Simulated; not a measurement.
A crystal relaxed with r2SCAN has space group Cm (No. 8) and a = 13.293 Å, b = 4.113 Å, c = 7.170 Å, β = 122.4°.

```json
{"atom": "Y", "site": "2a", "x": "0.0122", "y": "0.0000", "z": "0.6734"}
{"atom": "La", "site": "2a", "x": "0.2723", "y": "0.0000", "z": "0.6064"}
{"atom": "Xx", "site": "2a", "x": "0.8078", "y": "0.0000", "z": "0.4721"}
{"atom": "Xx", "site": "2a", "x": "0.0462", "y": "0.0000", "z": "0.3909"}
{"atom": "La", "site": "2a", "x": "0.0147", "y": "0.5000", "z": "0.1867"}
{"atom": "La", "site": "2a", "x": "0.7603", "y": "0.0000", "z": "0.0943"}
{"atom": "Xx", "site": "2a", "x": "0.2991", "y": "0.0000", "z": "0.9684"}
{"atom": "Xx", "site": "2a", "x": "0.0373", "y": "0.5000", "z": "0.8578"}
```

With r2SCAN the valence top lies at k = (1/6, -0.432, 0.234) and the conduction bottom at Γ, 1.88 eV higher; the smallest vertical gap, at C₂–Y₂ (0.23 of the way from C₂), is 2.10 eV. With HSE06 the valence top lies at k = (1/6, -0.432, 0.234) and the conduction bottom at Γ, 2.58 eV higher; the smallest vertical gap, at Γ, is 2.84 eV. With PBE0 the valence top lies at L₂ and the conduction bottom at Γ, 3.26 eV higher; the smallest vertical gap, at Γ, is 3.53 eV. Meshes: r2SCAN 6×6×4, HSE06 4×4×4, PBE0 4×4×4.

Problem. Which element is Xx?
A. N
B. Sb
C. As
D. P

Solution. A. Xx is N: an ordered 8-atom cell of La3YN4 on the wurtzite lattice (Cm). Y has 4 N at 2.29–2.37 Å; La has 4 N at 2.42–2.54 Å; N has 1 Y at 2.29 Å and 3 La at 2.42–2.43 Å; N has 1 Y at 2.30 Å and 3 La at 2.43–2.54 Å; La has 4 N at 2.42–2.53 Å; La has 4 N at 2.41–2.50 Å; N has 4 La at 2.41–2.42 Å; N has 2 Y at 2.37 Å and 2 La at 2.50–2.53 Å.

Simulation only: spin-unpolarised, and no claim that this is the phase found in nature.

Spin-orbit coupling is left out.

Where an edge lies off the special points, it is a point of the mesh or the k point where a search put PBE's edge or least direct gap, reused for the other functionals, whose own edges may lie a little apart.

Coordinates of k points refer to the reciprocal vectors of the primitive cell of the runs.

Wall times with 8 atoms in the input: PBE band structure, 15 s; r2SCAN single point, 24 s; PBE relaxation, 1.8 min; r2SCAN relaxation, 2.1 min; PBE0 single point, 4.9 min; HSE06 single point, 5.1 min. They ran on 4 threads of Arm Neoverse V2. Launch command: `dft run input.yaml --threads 4 --pin off --max-ram 6451MiB --backend cpu --events-out ev --progress --plain --runs-dir out`. The times give a sense of scale, and aren't a controlled comparison. The hosts were shared, and the program was a development build.
